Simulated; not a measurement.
SiO2 at a changed volume — quadrupolar parameters

The cell is a refined structure from the COD, relaxed with PBE at fixed cell and then changed (volume scaled by 1.06, ions relaxed).

```yaml
crystal:
  lattice:
    - [5.01278, 0.00000, 0.00000]
    - [-2.50639, 4.34120, 0.00000]
    - [0.00000, 0.00000, 5.51447]
  atoms:
    - { symbol: Si, position: [0.47611, 0.00000, 0.66667] }
    - { symbol: Si, position: [0.00000, 0.47611, 0.33333] }
    - { symbol: Si, position: [0.52389, 0.52389, 0.00000] }
    - { symbol: O, position: [0.41442, 0.25673, 0.79394] }
    - { symbol: O, position: [0.74327, 0.15769, 0.46060] }
    - { symbol: O, position: [0.84231, 0.58558, 0.12727] }
    - { symbol: O, position: [0.25673, 0.41442, 0.20606] }
    - { symbol: O, position: [0.15769, 0.74327, 0.53940] }
    - { symbol: O, position: [0.58558, 0.84231, 0.87273] }
```

Atoms are numbered from 1 in the order listed; like atoms form one site, named after its first atom.

Computed with an electronic-structure code: DFT, PBE, plane waves and PAW, scalar-relativistic, 420 eV cutoff, Γ-centred 7×7×6 k-points, Fermi–Dirac smearing 0.02 eV.

V_zz is the principal component of the electric field gradient with the largest magnitude, η = (V_xx − V_yy)/V_zz and C_Q = eQV_zz/h. Directions are in the Cartesian axes of the cell vectors above, for the atom listed; none is given where the gradient is under 0.02 or η is above 0.95.

```tsv
site	first atom	first shell	V_zz (10²¹ V/m²)	η	direction of V_zz (x, y, z)
Si	1	4 O at 1.63 Å	0.83	0.47	1.00 0.00 0.00
O	4	2 Si at 1.63 Å, angle 146°	9.85	0.18	-0.35 0.73 0.59
```

At O V_zz runs parallel to the line that joins its two neighbours (within 1°).

Timing: the run behind this (9 atoms in its input) took 27 s on 4 threads of Intel Xeon Platinum 8259CL (Skylake/Cascade Lake), with a peak memory of 0.57 GiB. Command: `dft run input.yaml --threads 4 --pin off --max-ram 8192MiB --backend cpu --events-out ev --progress --plain --runs-dir out`. The host was shared, so the time is rough. The program was a development build.
